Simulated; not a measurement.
input.yaml (unnamed code)

```yaml
crystal:
  lattice:
    - [0.0, 2.2536788596, 2.2536788596]
    - [2.2536788596, 0.0, 2.2536788596]
    - [2.2536788596, 2.2536788596, 0.0]
  atoms:
    - { symbol: Cd, position: [0.0, 0.0, 0.0] }
hamiltonian:
  xc: hse06
  pseudopotentials:
    kind: paw
    paw:
      Cd: "pseudopotentials/Cd.paw"
basis:
  ecutwfc: 420
  fft_grid_basis: typed
kpoints:
  mp_grid: { grid: [6, 6, 6], shift: [0, 0, 0] }
magnetization:
  spin_polarized: false
scf:
  occupations: { method: fermi_dirac, width: 0.1 }
```

Terminal output

```
Engine: dft, aarch64-unknown-linux-gnu
Pseudopotentials: kind: paw
Pseudopotential: Cd, paw, valence charge 20, recommended cutoff 420 eV (normal) 
Functional definition: HSE06
  parameter a = 0.25
  parameter omega = 0.11/bohr
  exchange = pbe_x - a*pbe_x_sr(omega) + a*exact_x_sr(omega)
  correlation = pbe_c
Crystal: 1 atoms, lattice volume = 22.893 Å³
Basis set: ecut = 420 eV, 459 PW (Γ)
Bands: 14, of which v1, the nominal top of the filled ones, is band 10 counted from 1 (9 counted from 0)
Symmetry: 48 space group operations
Space group: Fm-3m (ITA 225), of the structure as read, at distance tolerance 2.8e-5 Å
k-points: 16 of 216
Non-local potential: Cd, projectors of the file, l = 0: 3, l = 1: 2, l = 2: 2, l = 3: 1
PAW form: soft (Blöchl's): semilocal exchange-correlation on the pseudo side does not see the compensation charge
PAW frozen core: Cd, regenerated for the run's functional, and the local potential with it (the file was generated under x = pbe(κ = 0.804, μ = 0.2195149727645171), c = pbe(β = 0.06672455060314922))
PAW one-centre angular grid: Cd, 590 points (default); XC on 64 Gauss nodes
Initial density: superposition of atomic densities (neutral atoms: chi_scale 0, normalization atom), corrected by the library's trained network
Initial wavefunctions: pseudopotential atomic-orbital guess
Functional: x = pbe(κ = 0.804, μ = 0.2195149727645171), c = pbe(β = 0.06672455060314922), warm-up for x = pbe(κ = 0.804, μ = 0.2195149727645171) + 0.25 (exact − pbe) at short range (hse, ω = 0.20786987370883472 Å⁻¹), c = pbe(β = 0.06672455060314922); HSE06 as pw.x's `hse` composes it (authors' and Libxc's form: `xc: wpbeh`)
SCF iter   1: F=—  HF=-8254.363748 eV  |F-HF|=—  |Δ(HF+E_count)|=         —  Δρ=1.71e-3  dr2=3.38e-4  ethr=1.77e-3  ⟨swp⟩=8.6  Hψ=995  notcnv=0
SCF iter   2: F=—  HF=-8254.363810 eV  |F-HF|=—  |Δ(HF+E_count)|=   6.12e-5  Δρ=6.79e-4  dr2=7.79e-5  ethr=1.69e-6  ⟨swp⟩=3.1  Hψ=495  notcnv=0
SCF iter   3: F=—  HF=-8254.363830 eV  |F-HF|=—  |Δ(HF+E_count)|=   1.99e-5  Δρ=3.73e-4  dr2=1.94e-5  ethr=3.89e-7  ⟨swp⟩=3.0  Hψ=462  notcnv=0
iter 4 solved again at ethr=4.79e-10 eV; its pass at ethr=9.71e-8 eV (dr2=9.59e-8 eV) is discarded
SCF iter   4: F=—  HF=-8254.363824 eV  |F-HF|=—  |Δ(HF+E_count)|=   5.49e-6  Δρ=3.93e-5  dr2=9.35e-8  ethr=4.79e-10  ⟨swp⟩=2.2  Hψ=858  notcnv=0
SCF iter   5: F=-8254.363824 eV  HF=-8254.363824 eV  |F-HF|=1.87e-10  |Δ(HF+E_count)|=   1.22e-7  Δρ=1.83e-6  dr2=4.25e-10  ethr=4.68e-10  ⟨swp⟩=3.0  Hψ=432  notcnv=0
SCF 1 converged in 5 iterations: F = -8254.363824 eV  dr2 = 4.25e-10
Initial density: handed on by an earlier stage of this run
Initial wavefunctions: those handed on with the density
Functional: x = pbe(κ = 0.804, μ = 0.2195149727645171) + 0.25 (exact − pbe) at short range (hse, ω = 0.20786987370883472 Å⁻¹), c = pbe(β = 0.06672455060314922); HSE06 as pw.x's `hse` composes it (authors' and Libxc's form: `xc: wpbeh`)
Exchange kernel: α = 0.2500, screened, ω = 0.2079 Å⁻¹, Wigner–Seitz truncation, v(0) = 1042.3794 eV·Å³, q-mesh 6×6×6, nearest image of the exchange supercell L = 19.12 Å, pair-density grid 12×12×12, without the augmentation charges, whose exchange is taken in its separable form by FFT convolution over the k-point mesh (sized by the pseudopotential files, 18×18×18 at the most), smooth part of the exact exchange by density-matrix convolution
Frozen-core exchange: fock
iter 1 solved again at ethr=7.15e-5 eV; its pass at ethr=1.00e-1 eV (dr2=1.43e-2 eV) is discarded
SCF iter   1: F=—  HF=-8258.000560 eV  |F-HF|=—  |Δ(HF+E_count)|=         —  Δρ=8.86e-3  dr2=1.61e-2  ethr=7.15e-5  ⟨swp⟩=3.8  Hψ=982  notcnv=0
SCF iter   2: F=—  HF=-8257.995815 eV  |F-HF|=—  |Δ(HF+E_count)|=   4.74e-3  Δρ=3.07e-3  dr2=9.24e-4  ethr=7.15e-5  ⟨swp⟩=3.1  Hψ=523  notcnv=0
SCF iter   3: F=—  HF=-8257.999007 eV  |F-HF|=—  |Δ(HF+E_count)|=   3.19e-3  Δρ=1.80e-3  dr2=3.05e-4  ethr=2.71e-6  ⟨swp⟩=4.0  Hψ=558  notcnv=0
SCF iter   4: F=—  HF=-8257.999002 eV  |F-HF|=—  |Δ(HF+E_count)|=   5.07e-6  Δρ=7.70e-4  dr2=6.59e-5  ethr=1.41e-6  ⟨swp⟩=2.0  Hψ=390  notcnv=0
SCF iter   5: F=—  HF=-8257.999013 eV  |F-HF|=—  |Δ(HF+E_count)|=   1.06e-5  Δρ=4.85e-5  dr2=2.32e-5  ethr=2.18e-7  ⟨swp⟩=3.0  Hψ=453  notcnv=0
SCF iter   6: F=—  HF=-8257.999147 eV  |F-HF|=—  |Δ(HF+E_count)|=   1.34e-4  Δρ=1.82e-4  dr2=5.22e-6  ethr=1.96e-9  ⟨swp⟩=4.1  Hψ=774  notcnv=0
SCF iter   7: F=-8257.999146 eV  HF=-8257.999146 eV  |F-HF|=1.62e-7  |Δ(HF+E_count)|=   7.44e-7  Δρ=4.92e-5  dr2=1.19e-6  ethr=1.96e-9  ⟨swp⟩=3.5  Hψ=564  notcnv=0
SCF 2 stopped early in 7 iterations: F = -8257.999146 eV  dr2 = 1.19e-6
hybrid outer 1: dexx = +4.086e-3 eV, tail = 2.25e-5 eV
Exchange kernel: α = 0.2500, screened, ω = 0.2079 Å⁻¹, Wigner–Seitz truncation, v(0) = 1042.3794 eV·Å³, q-mesh 6×6×6, nearest image of the exchange supercell L = 19.12 Å, pair-density grid 12×12×12, without the augmentation charges, whose exchange is taken in its separable form by FFT convolution over the k-point mesh (sized by the pseudopotential files, 18×18×18 at the most), smooth part of the exact exchange by density-matrix convolution
Frozen-core exchange: fock
SCF iter   1: F=—  HF=-8257.999196 eV  |F-HF|=—  |Δ(HF+E_count)|=         —  Δρ=6.29e-5  dr2=2.84e-7  ethr=5.61e-7  ⟨swp⟩=3.8  Hψ=508  notcnv=0
iter 2 solved again at ethr=2.49e-11 eV; its pass at ethr=1.22e-9 eV (dr2=4.98e-9 eV) is discarded
SCF iter   2: F=-8257.999196 eV  HF=-8257.999196 eV  |F-HF|=6.66e-9  |Δ(HF+E_count)|=   1.31e-8  Δρ=1.01e-5  dr2=4.78e-8  ethr=2.49e-11  ⟨swp⟩=2.8  Hψ=973  notcnv=0  defer=1
SCF 3 converged in 2 iterations: F = -8257.999196 eV  dr2 = 4.78e-8
hybrid outer 2: dexx = +2.550e-7 eV, tail = 1.13e-7 eV, Δε = 2.53e-3 eV (about 2.27e-4 eV left of the loop's levels)
hybrid SCF converged: 2 outer / 9 inner (+5 warm-up), last move |dexx| = 2.55e-7 eV, tail = 1.13e-7 eV
Stability not checked: this state was not tested for a lower state beside it, because the functional holds exact exchange (a hybrid, or Hartree-Fock), whose exchange loop this test does not read (fock_operator; see scf.lower_state_search)
Free energy (F): -8257.999196 eV
Frozen-core exchange: fock
Harris-Foulkes:  -8257.999196 eV  (|F-HF|=6.66e-9)
Internal energy: -8257.968173 eV  (E = F + TS)
E sigma→0 (E₀):  -8257.983685 eV
Entropy (-TS):   -0.031023 eV (-31.023 meV/atom)
Fermi energy:    13.703630 eV
--- Per-component energies (eV) ---
  E_band       = -468.190723
  E_kinetic    = 505.835744
  E_local      = -3020.745766  (includes V_loc(G=0)·N_el)
  E_nonlocal   = 32.733615
  E_hartree    = 1418.054695
  E_xc         = -141.193563
  E_vxc        = -175.633948  (∫ρ·V_xc dr)
  E_exx        = -87.849692  (= α·E_x^exact, valence–valence)
  E_paw        = -4034.751520  (= ΣΔE_a)
  E_vpaw       = -470.792437  (= ΣTr[D̂ρ^β])
  E_aug_tail   = 0.000014  (compensation charges beyond the density's cutoff)
  E_ewald      = -2929.449693
  E_core_change = -0.602005  (= ΣΔE_core)
  E_smearing   = -0.031023  (= −TS)
  E_closure    = -0.000000  (closes the sum)
  Σ components = -8257.999196   (vs F -8257.999196, Δ=0.00e0)
--- Band table (eV; the first three rows and the last of 16) ---
  k-point 0: bands = ["-94.9725", "-54.6516", "-54.6516", "-54.6516", "2.7695", "2.7695", "2.7695", "3.1944", "3.1944", "3.9793", "27.3086", "28.7521"]
  k-point 1: bands = ["-94.9719", "-54.6598", "-54.6528", "-54.6528", "2.6913", "2.8507", "2.8507", "3.1961", "3.1961", "4.7955", "23.2990", "27.6182"]
  k-point 2: bands = ["-94.9707", "-54.6759", "-54.6552", "-54.6552", "2.4753", "2.8300", "2.8300", "3.3987", "3.3987", "7.3439", "17.0823", "26.9726"]
  k-point 15: bands = ["-94.9692", "-54.6783", "-54.6691", "-54.6643", "2.4688", "2.4884", "3.1820", "3.3526", "3.6453", "14.1771", "15.5421", "17.6273"]
  guard bands above this table: 2 of the run's 14 bands. The solve was not asked for them (output.publish_guard_bands: true or output.eigenvalues: true publishes all)
```

Command:

```sh
dft run input.yaml --threads 4 --pin off --max-ram 8192MiB --backend cpu --events-out ev --progress --plain --runs-dir out
```

On 4 threads of Arm Neoverse V1 (shared host) this took about 2.6 s of wall time and 6.8 s of CPU time, with 0.64 GiB at the peak.
